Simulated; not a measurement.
A trial structure of HoAu4 was built thus: species swapped into a database cell of YbAu4 (I4/m, No. 87), with Ho on the Yb sites. Lengths were set from tabulated atomic sizes, so they are only a guess.

Space group I4/m (No. 87). a = 6.654 Å, b = 6.654 Å, c = 4.144 Å, α = 90.00°, β = 90.00°, γ = 90.00°
| atom | site | symmetry | x | y | z |
| --- | --- | --- | --- | --- | --- |
| Ho | 2a | 4/m.. | 0.0000 | 0.0000 | 0.0000 |
| Au | 8h | m.. | 0.2000 | 0.4000 | 0.0000 |

All numbers below come from DFT PBE, scalar-relativistic, plane waves, PAW, and for the lanthanide a 4f-in-core norm-conserving potential. Cutoff 690 eV, Gaussian smearing, Γ-centred meshes. Cell and atoms relax first on a coarse mesh, the cell is then made exact in the group found at 0.06 to 0.08 Å, and last on a converged mesh; the steps can't lower the symmetry of their start. No spin polarisation.

A guess keeps its type if space group and coordination stay and the shape of the cell changes little (axis ratios within about 15 %, angles within 6°); the volume may change.

Question: Does it keep its structure type, or change into something else?

Answer: It keeps its type. The symmetry stays I4/m (No. 87). The volume per atom grows by 5.4 %, from 18.4 to 19.3 Å³. The shortest distance goes from 2.95 Å (Ho–Au and Au–Au) to 3.00 Å (Au–Au). The ratio c/a of the conventional cell changes by a factor of 1.00. Counting neighbours within 15 % of an atom's shortest distance, the start has Au 12, Ho 12 and the end Au 12, Ho 12.

The last run used an 8×8×8 mesh for its 5-atom cell and Gaussian smearing of 0.10 eV. These runs have no spin–orbit coupling, which can matter for Au. Symmetry constrained the relaxation, so the result can be a saddle point.

The lanthanide is trivalent by construction, without f bands, f moments or other valences.

Run times: of two of the runs behind this (PBE cell relaxation; inputs of 5 atoms), the shorter needed 50 s of wall time and the longer 4 min, on one thread of Arm Neoverse V1. Launch command: `dft run input.yaml --threads 1 --pin off --max-ram 2816MiB --backend cpu --events-out ev --progress --plain --runs-dir out`. The hosts were shared, so the times are rough. The program was a development build.
